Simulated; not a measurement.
## Ag$_{2}$S, one cell by several methods

```
S Ag
1.0
     0.00000    3.11770    3.11770
     3.11770    0.00000    3.11770
     3.11770    3.11770    0.00000
S Ag
1 2
Direct
  0.00000 0.00000 0.00000
  0.25000 0.25000 0.25000
  0.75000 0.75000 0.75000
```

Atom numbers follow the list: S1, Ag2, Ag3.

The structure comes from a relaxation in the same program, started in the fluorite type, and has space group Fm-3m. Whether it is a known phase or the ground state wasn't checked.

Levels of theory: DFT, PBE, PAW with the program's default frozen-core files, scalar-relativistic; DFT, PBE, all-electron PAW with datasets made for the crystal, scalar-relativistic; DFT, PBE, all-electron LAPW, scalar-relativistic.

For PAW: a Γ-centred 11×11×11 k mesh, Fermi–Dirac smearing of 0.05 eV, cutoff 420 eV, no spin polarisation. The crystal-made all-electron datasets (AE datasets) take a cutoff of 260 eV at this cell. LAPW targets a basis error of 0.5 meV/atom. The runs share mesh, smearing and spin set-up. Plane-wave (PAW) pressures include the program's estimate of the Pulay term.

Stress and pressure are positive in compression.

Levels count from the Fermi level.

| quantity | PAW | AE datasets | LAPW |
| --- | --- | --- | --- |
| pressure (GPa) | 0.00 | 0.02 | 0.02 |
| highest filled level at X (eV) | -2.087 | -2.087 | -2.088 |
| lowest empty level at X (eV) | 2.302 | 2.304 | 2.304 |
| highest filled level at U (eV) | -1.559 | -1.559 | -1.559 |
| lowest empty level at U (eV) | 2.586 | 2.587 | 2.587 |
| highest filled level at K (eV) | -1.559 | -1.559 | -1.559 |
| lowest empty level at K (eV) | 2.586 | 2.587 | 2.587 |

PAW's pressure differs from the LAPW value by about 0.01 GPa or less. Datasets made for the crystal and LAPW share parts of one code, so their agreement isn't an independent check.

Time and hardware: 3 timed runs behind this (inputs of 3 atoms) took 21 to 47 s of wall time each, on one thread (processor not recorded). The program was a development build.
